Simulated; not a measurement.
Trial structures of MgAuI3

MgAuI3 was placed in 5 structures, borrowed from other compounds or built from prototypes, and relaxed with PBEsol and then r2SCAN+rVV10 in a PAW code, symmetry kept. Energies are static, from a final single point; gaps are the least over its mesh and special points. The cells were built from prototypes, so some may not be known phases; spin polarisation is off.

```csv
start,ends in,volume (Å³/atom),"energy, r2SCAN+rVV10 (meV/atom)","gap, r2SCAN+rVV10 (eV)",shaken (PBEsol)
NaNbO3 type (No. 161),R-3c,32.21,65,1.94,not tested
KZnF3 type (No. 221),Pm-3m,35.61,721,metal,falls 370 meV
NaNbO3 type (No. 148),R-3,32.69,0,2.58,not tested
SrTiO3 type (No. 140),I4/mcm,40.39,482,0.46,not tested
NaFeF3 type (No. 63),Cmcm,31.08,219,0.23,not tested
```
Energies count from the lowest cell; the last column tells what a randomly displaced small cell does when relaxed without symmetry, which tests only the distortions that fit it.

Of the symmetric cells the lowest is the one started from NaNbO3 type (No. 148), which ends in R-3 (No. 148), 65 meV an atom below the next (NaNbO3 type (No. 161)). Other structures, not tried here, could lie lower.

The cells shaken are PBEsol's, whose volumes can differ from those tabled by ten per cent. The falls are PBEsol's, in meV an atom on the shaken cell's own mesh; a cell that falls isn't a minimum, and its place in the table may change once it distorts.

The cells in order of energy (the first three):
- NaNbO3 type (No. 148): R-3, 32.69 Å³ an atom. Mg has 6 I at 2.93 Å; Au has 3 I at 2.71 Å; I has 1 Au at 2.71 Å and 2 Mg at 2.93 Å.
- NaNbO3 type (No. 161): R-3c, 32.21 Å³ an atom. Mg has 6 I at 2.91 Å; Au has 3 I at 2.70 Å; I has 1 Au at 2.70 Å and 2 Mg at 2.91 Å.
- NaFeF3 type (No. 63): Cmcm, 31.08 Å³ an atom. Mg is surrounded by 6 I at 2.91–3.06 Å; Au is surrounded by 6 I at 2.92–3.22 Å; I is surrounded by 2 Mg at 2.91 Å and 2 Au at 3.22 Å; I is surrounded by 2 Au at 2.92 Å and 2 Mg at 3.06 Å.

The lowest symmetric cell:
```
Mg Au I
1.0
     3.70493    2.13904    6.87536
    -3.70493    2.13904    6.87536
     0.00000   -4.27808    6.87536
Mg Au I
2 2 6
Direct
  0.66587 0.66587 0.66587
  0.33413 0.33413 0.33413
  0.92884 0.92884 0.92884
  0.07116 0.07116 0.07116
  0.08124 0.72115 0.44841
  0.72115 0.44841 0.08124
  0.44841 0.08124 0.72115
  0.91876 0.27885 0.55159
  0.27885 0.55159 0.91876
  0.55159 0.91876 0.27885
```

Spin-orbit coupling is left out, which matters wherever the heavy atoms make up the band edges.

Wall time of the runs with 5 to 10 atoms in the input: r2SCAN+rVV10 single point (5 runs), 50 s to 1.7 min each; r2SCAN+rVV10 relaxation (5 runs), 1.7 to 4.8 min each; PBEsol relaxation (6 runs), 34 s to 20 min each. They ran on 2 to 4 threads of various Arm Neoverse and Intel Xeon processors. Launch command of the longest: `dft run input.yaml --threads 2 --pin off --max-ram 2211MiB --backend cpu --events-out ev --progress --plain --runs-dir out`. The times give a sense of scale, and aren't a controlled comparison. The hosts were shared, and the program was a development build.
